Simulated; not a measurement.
# Pressure against volume in In2TeS

It was reached by relaxing an invented guess, and it needn't be the stable form of this composition.

These are results of DFT PBE, scalar-relativistic, plane waves, PAW, not measurements. The final run on the 8-atom cell used 420 eV, a Γ-centred 6×10×6 mesh, 0.10 eV smearing and no spin polarisation.

```
CELL_PARAMETERS angstrom
8.39320 0.00000 0.00000
0.00000 4.23250 0.00000
0.00000 0.00000 6.40595
ATOMIC_POSITIONS crystal
In 0.25000 0.50000 0.07982
In 0.75000 0.50000 0.92018
In 0.00000 0.00000 0.50000
In 0.50000 0.00000 0.50000
Te 0.50000 0.00000 0.00000
Te 0.00000 0.00000 0.00000
S 0.25000 0.50000 0.48307
S 0.75000 0.50000 0.51693
```

The cell was set to several volumes, with shape and atoms relaxed at each where symmetry leaves them free. Pressure is positive in compression, and energies count from the lowest row. No row has a gap on its mesh.

| row | V (Å³/atom) | P (GPa) | ΔE (meV/atom) |
| --- | --- | --- | --- |
| 1 | 25.032 | 5.78 | 52.6 |
| 2 | 25.886 | ? | ? |
| 3 | 26.739 | 2.30 | 11.3 |
| 4 | 27.592 | 1.03 | 2.6 |
| 5 | 28.446 | 0.00 | 0.0 |
| 6 | 29.299 | -0.79 | 2.3 |
| 7 | 30.152 | -1.35 | 8.0 |
| 8 | 31.290 | -1.96 | 19.8 |

Question: Find B = −V·ΔP/ΔV from rows 4 and 6 and from rows 1 and 3, and from the two its slope B′ and its value B0 at zero pressure.

Answer: Rows 4 and 6 give −(27.592 + 29.299)/2 × (-0.79 − (1.03))/(29.299 − 27.592) = 30.3 GPa at a mean pressure of 0.12 GPa. Rows 1 and 3 give −(25.032 + 26.739)/2 × (2.30 − (5.78))/(26.739 − 25.032) = 52.8 GPa at a mean pressure of 4.04 GPa. So B′ = (52.8 − 30.3)/(4.04 − (0.12)) = 5.74 and B0 = 30.3 − 5.74 × (0.12) = 29.6 GPa. A third-order Birch–Murnaghan fit to all the energies gives B0 = 29.0 GPa and B′ = 7.1.

Question: Estimate the pressure and energy of row 2.

Answer: From row 5, V0 = 28.446 × (1 + (0.00)/29.6) = 28.446 Å³/atom. Murnaghan's form P = (B0/B′)·[(V0/V)^B′ − 1] gives (29.6/5.74) × [(28.446/25.886)^5.74 − 1] = 3.70 GPa; the computed pressure is 3.82 GPa, so the estimate is off by -0.12 GPa. The work of compression from row 3, with the mean of the two pressures, gives ΔE = 11.3 + (3.70 + 2.30)/2 × (26.739 − 25.886)/160.2 × 1000 = 27.3 meV/atom (1 eV/Å³ = 160.2 GPa); the computed value is 27.3 meV/atom.

These runs have no spin–orbit coupling, which can matter for Te. All volumes keep the k mesh of the relaxed cell. Symmetry constrained the relaxation, so the result can be a saddle point.

Wall time of the runs with 8 atoms in the input, where recorded: PBE cell relaxation, 37 s; PBE fixed-volume relaxation (7 runs), 73 s to 2.1 min each. They ran on 4 threads of Intel Xeon Platinum 8259CL (Skylake/Cascade Lake). Launch command: `dft run input.yaml --threads 4 --pin off --max-ram 8192MiB --backend cpu --events-out ev --progress --plain --runs-dir out`. Each time covers all that its run computed. The hosts were shared with other jobs. The program was a development build.
